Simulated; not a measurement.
ZrAs: the effect of target pressure

The system is ZrAs.

```
Zr As
1.0
     3.10380    0.00000    0.00000
    -1.55190    2.68797    0.00000
     0.00000    0.00000    5.40108
Zr As
1 1
Direct
  0.00000 0.00000 0.00000
  0.00000 0.00000 0.50000
```

The cell was built by a generator and needn't be a form met in nature.

Alike in all runs:

| Quantity | Value |
| --- | --- |
| Program | unnamed code |
| Task | relaxation of cell and atoms |
| Functional | PBE |
| Potentials or basis | built-in PAW |
| Cutoff | 420 eV (not typed: the program's choice for these potentials) |
| k mesh | 10 × 10 × 5 |
| Occupations | fermi-dirac, width 0.05 eV |
| Spin | no spin polarisation |

Each run relaxes the cell or the atoms first.

| target pressure | relaxed volume (Å³/atom) |
| --- | --- |
| 0 GPa | 22.57 |
| 2 GPa | 22.00 |
| 5 GPa | ? |
| 10 GPa | 20.23 |
| 20 GPa | 18.59 |
| 30 GPa | 17.40 |

Problem. What does the run with target pressure 5 GPa give?

Solution. Relaxed volume 21.27 Å³/atom.

Worked out: In Murnaghan's law V^(-B') rises as a straight line in P. The other rows fit best with B' = 2.9, V0 = 22.57 Å³/atom and B0 = 77 GPa, which gives 21.27 Å³/atom at 5 GPa, against the run's 21.27.

Caveats: the plane-wave basis is chosen anew once the cell has moved, so the energies of steps on either side of that aren't comparable; the volume moved by over 15 % (some runs).

Run times: 6 timed runs behind this (PBE cell relaxation; inputs of 2 atoms) took 4.8 to 10 s of wall time each (median 7.7 s), on 2 threads of Arm Neoverse V1. Launch command: `dft run input.yaml --threads 2 --pin off --max-ram 5632MiB --backend cpu --events-out ev --progress --plain --runs-dir out`. The hosts were shared, so the times are rough. The program was a development build.
